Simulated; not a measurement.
# MgH2O2 (Brucite): the dielectric function from several functionals

Aim: the dielectric function of MgH2O2 (Brucite) in the independent-particle picture, and how it depends on the functional and on the gap. The runs, in order: HSE06 for the gap; optics with PBE on 9×9×4; optics with r2SCAN on 9×9×4; optics with PBE and scissors to the HSE06 gap on 9×9×4.

Method: plane waves, PAW; no local fields, no excitons.

**1. The system as given**

The structure is trigonal, space group P-3m1 (No. 164). The conventional cell has a = 3.134 Å, b = 3.134 Å, c = 4.613 Å, α = 90.00°, β = 90.00°, γ = 120.00°. Mg (site symmetry -3m) has 6 O at 2.09 Å as nearest neighbours. H (site symmetry 3m) has 1 O at 0.96 Å as nearest neighbours. O (site symmetry 3m) is surrounded by 1 H at 0.96 Å.

As a file:

```cif
data_structure
_symmetry_space_group_name_H-M 'P-3m1'
_symmetry_Int_Tables_number 164
_cell_length_a 3.1337
_cell_length_b 3.1337
_cell_length_c 4.6125
_cell_angle_alpha 90.000
_cell_angle_beta 90.000
_cell_angle_gamma 120.000
_cell_volume 39.23
loop_
_atom_site_label
_atom_site_type_symbol
_atom_site_symmetry_multiplicity
_atom_site_Wyckoff_symbol
_atom_site_fract_x
_atom_site_fract_y
_atom_site_fract_z
_atom_site_occupancy
Mg1 Mg 1 a 0.00000 0.00000 0.00000 1
H1 H 2 d 0.33333 0.66667 0.43326 1
O1 O 2 d 0.33333 0.66667 0.22488 1
```

The cell was relaxed beforehand with r2SCAN+rVV10; those runs aren't shown.

**2. HSE06 levels at special points**

input.yaml

```yaml
crystal:
  lattice:
    - [3.1337094337, 0.0, 0.0]
    - [-1.5668547168, 2.7138719776, 0.0]
    - [0.0, 0.0, 4.6125104478]
  atoms:
    - { symbol: Mg, position: [0.0, 0.0, 0.0] }
    - { symbol: H, position: [0.3333333333, 0.6666666667, 0.4332628739] }
    - { symbol: H, position: [0.6666666667, 0.3333333333, 0.5667371261] }
    - { symbol: O, position: [0.3333333333, 0.6666666667, 0.2248826119] }
    - { symbol: O, position: [0.6666666667, 0.3333333333, 0.7751173881] }
kpoints:
  mp_grid: { grid: [6, 6, 4] }
  band_path:
    path:
      - [0.0, 0.0, 0.0]
      - [0.5, 0.0, 0.0]
      - [0.3333333333, 0.3333333333, 0.0]
      - [0.0, 0.0, 0.5]
      - [0.5, 0.0, 0.5]
      - [0.3333333333, 0.3333333333, 0.5]
    npoints: 1
hamiltonian:
  xc: hse06
scf:
  occupations: { method: fixed }
  n_extra_bands: 5
output:
  forces: true
  stress: true
  eigenvalues: true
```

Further steps of the session: Optics, PBE; Optics, r2SCAN; Optics, PBE with a scissors shift.

Before running them: what should the planned runs give, taken together? Wanted: ε∞, PBE; ε∞, r2SCAN; tallest peak of ε₂, PBE; tallest peak of ε₂, r2SCAN; HSE06 direct gap.

**Answer**, as computed:

```
                                  quantity                     value
                                   ε∞, PBE  2.70 (xx, yy), 2.79 (zz)
                                ε∞, r2SCAN  2.51 (xx, yy), 2.62 (zz)
                ε∞, PBE + 1.86 eV scissors  2.47 (xx, yy), 2.57 (zz)
                   tallest peak of ε₂, PBE           3.7 at 12.25 eV
                tallest peak of ε₂, r2SCAN           3.3 at 13.05 eV
tallest peak of ε₂, PBE + 1.86 eV scissors           3.7 at 14.15 eV
                          HSE06 direct gap                   6.45 eV
```

**Reading.** PBE + 1.86 eV scissors has the widest direct gap (6.45 eV) and PBE the narrowest (4.60 eV); ε∞ is 2.50 and 2.73 (mean of the axes): a wider gap screens less. The response is anisotropic: with PBE ε∞ is 2.70 (xx, yy), 2.79 (zz). Local fields and excitons are left out: both change ε∞, and without excitons the onset lacks its lines.

Time and hardware: 4 timed runs behind this (inputs of 5 atoms) took 24 to 35 s of wall time each, on 2 threads of AMD EPYC 7R13 (Zen 3), plus one NVIDIA H100 GPU for one of the runs. Among them: HSE06 single point, 24 s on one NVIDIA H100 GPU, with 2 threads. Launch command of the longest: `dft run input.yaml --threads 2 --pin off --max-ram 20275MiB --backend cpu --events-out ev --progress --plain --runs-dir out`. The hosts were shared with other jobs. The program was a development build.
